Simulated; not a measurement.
The calculation used an electronic-structure code, DFT PBE, scalar-relativistic, plane waves, PAW. Settings: cutoff 420 eV, Γ-centred meshes spaced at most about 0.3 Å⁻¹, and about 0.25 Å⁻¹ or finer for metals (2π included), Gaussian smearing. No spin polarisation.

Each guess is relaxed in cell and atoms at zero pressure, on a coarse mesh first where it starts far from rest and then on a converged one. The steps can't lower the symmetry of the start, but it can rise. Energies are static (0 K, no zero-point motion).

Two unrelaxed guesses for Na₂Sb:

A.

```yaml
crystal:
  lattice:
    - [3.28644, 0.00000, 0.00000]
    - [0.00000, 3.28644, 0.00000]
    - [0.00000, 0.00000, 4.64202]
  atoms:
    - { symbol: Na, position: [0.50000, 0.00000, 0.50000] }
    - { symbol: Na, position: [0.00000, 0.50000, 0.50000] }
    - { symbol: Sb, position: [0.00000, 0.00000, 0.00000] }
```

B.

```yaml
crystal:
  lattice:
    - [0.00000, 3.41069, 3.41069]
    - [3.41069, 0.00000, 3.41069]
    - [3.41069, 3.41069, 0.00000]
  atoms:
    - { symbol: Na, position: [0.25000, 0.25000, 0.25000] }
    - { symbol: Na, position: [0.75000, 0.75000, 0.75000] }
    - { symbol: Sb, position: [0.50000, 0.50000, 0.50000] }
```

Problem. Which guess leads to the lower structure, and by how much?

Solution. A ends lower, by 122 meV/atom. A: P4/mmm at 16.7 Å³/atom → P4/mmm at 33.7 Å³/atom; B: Fm-3m at 26.5 Å³/atom → Fm-3m (anti-fluorite type) at 34.0 Å³/atom. Counting Sb atoms around Na (those within 1.25 times the shortest such distance or 1.15 times the sum of covalent radii), the end of A and the end of B both have Na 4. End of A. Conventional cell: a = 5.411 Å, c = 3.457 Å. Na has 4 Sb at 3.21 Å, 2 Na at 3.46 Å and 4 Na at 3.83 Å; Sb has 8 Na at 3.21 Å and 2 Sb at 3.46 Å. End of B. Conventional cell: a = 7.415 Å. Na is surrounded by 4 Sb at 3.21 Å and 6 Na at 3.71 Å; Sb has 8 Na at 3.21 Å.

Ends held by symmetry can be saddle points. These runs have no spin–orbit coupling, which can matter for Sb.
